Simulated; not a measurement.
A relaxed cell of Nb2ZnO6 is given with its symmetry left out. The cell was found from a structure generator's guess, not taken from experiment.

All numbers below come from DFT PBE, scalar-relativistic, plane waves, PAW. Cutoff 420 eV, Γ-centred mesh, Gaussian smearing, no spin polarisation.

```
CELL_PARAMETERS angstrom
0.00000 3.51411 3.51411
3.51411 0.00000 3.51411
3.51411 3.51411 0.00000
ATOMIC_POSITIONS crystal
Nb 0.25000 0.25000 0.25000
Nb 0.75000 0.75000 0.75000
Zn 0.00000 0.00000 0.00000
O 0.73739 0.26261 0.26261
O 0.26261 0.73739 0.73739
O 0.26261 0.73739 0.26261
O 0.73739 0.26261 0.73739
O 0.26261 0.26261 0.73739
O 0.73739 0.73739 0.26261
```

Formation energies are uncorrected and refer to the elements' standard structures at the same level (O₂ as a molecule).

Question: What space group does it have?

Answer: Fm-3m (No. 225). Conventional cell: a = 7.028 Å. Around Nb lie 12 O at 2.49 Å and 4 Zn at 3.04 Å; around Zn lie 6 O at 1.85 Å and 8 Nb at 3.04 Å; around O lie 1 Zn at 1.85 Å, 4 O at 2.36 Å and 4 Nb at 2.49 Å.

Question: How far does it lie from the elements in energy?

Answer: −0.60 eV/atom. A negative formation energy is needed for stability but isn't enough: competing phases decide.

Question: Is it a metal?

Answer: Yes, bands cross the Fermi level on the 10×10×10 mesh.

Question: From what recipe could a structure generator have reached it?

Answer: One such recipe: ordered vacancies on the cation sites of perovskite (Fm-3m, No. 225). Other recipes can lead to the same cell.

The last run used a 10×10×10 mesh for its 9-atom cell and Gaussian smearing of 0.10 eV. The cell is a metal run without spin; a magnetic state may lie lower. A structure relaxed within its symmetry needn't be a true minimum.

Timing: 4 of the runs behind this (inputs of 9 atoms; 1 unconverged or failed) lasted 5.6 s to 1.7 min of wall time each, on one thread of Arm Neoverse N1. Among them: PBE single point, 5.6 s; PBE cell relaxation (2 runs), 48 to 95 s each. Launch command: `dft run input.yaml --threads 1 --pin off --max-ram 2048MiB --backend cpu --events-out ev --progress --plain --runs-dir out`. Each time covers all that its run computed. The hosts were shared, and the program was a development build.
